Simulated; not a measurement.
SrO in the NiAs structure, relaxed with r2SCAN, was run in a PAW code under altered settings. All numbers are computed, without spin polarisation but where a row says otherwise.

```xyz
4
Lattice="3.5632 0.0000 0.0000 -1.7816 3.0859 0.0000 0.0000 0.0000 6.2551" Properties=species:S:1:pos:R:3 pbc="T T T"
Sr    0.0000    0.0000    0.0000
Sr    0.0000    0.0000    3.1276
O     0.0000    2.0572    1.5638
O     1.7816    1.0286    4.6913
```

The base run's other keys:
```yaml
kpoints:
  mp_grid: { grid: [6, 6, 2] }
hamiltonian:
  xc: hse06
scf:
  occupations: { method: fixed }
  n_extra_bands: 5
```

It takes 12 iterations with 1299 plane waves at 420 eV and 14 k points, and leaves a mean stress of -0.23 GPa. The gap over this mesh is 4.948 eV. It ran on 4 threads of Arm Neoverse N1 (shared host).

Outcomes, with energy and stress as changes against the base:
```csv
setting,outcome,ΔF (meV/atom),Δ mean stress (GPa),gap on the mesh (eV),iterations,wall time
"PBE hybrid, exx coeff 0.35, omega 0.3 1/Å",converged,–,-0.7,5.231,15,17 s
scf.exx.ecutfock_ratio: 2,converged,+0.2,0.0,4.948,12,15 s
"PBE hybrid, exx coeff 1.5, omega 0.3 1/Å",refused,–,–,–,–,0.02 s
scf.n_extra_bands: 24,converged,0.0,0.0,4.948,12,17 s
```
A dash marks a value that wasn't obtained or can't be compared. Stress is positive in compression. The base took 15 s. The base's mesh is coarse for a hybrid, so its own values aren't converged.

- PBE hybrid, exx coeff 0.35, omega 0.3 1/Å. That is 35 % exact exchange, screened with ω = 0.3 1/Å, against HSE06's 25 % screened at 0.208 1/Å. The mean stress moves by -0.7 GPa and the gap on the mesh by +0.283 eV (to 5.231). Totals of different functionals aren't comparable.
- PBE hybrid, exx coeff 1.5, omega 0.3 1/Å. The program doesn't start. Error: invalid value for `hamiltonian.xc.exx.coeff`: must be finite and in (0, 1]; got 1.5

Within 1 meV an atom, 0.1 GPa and 0.005 eV of the base stay: scf.exx.ecutfock_ratio: 2; scf.n_extra_bands: 24.

The stress of a hybrid is loosely converged in these runs.

The meshes of the hybrids are coarse, so their gaps aren't converged to the digits shown.
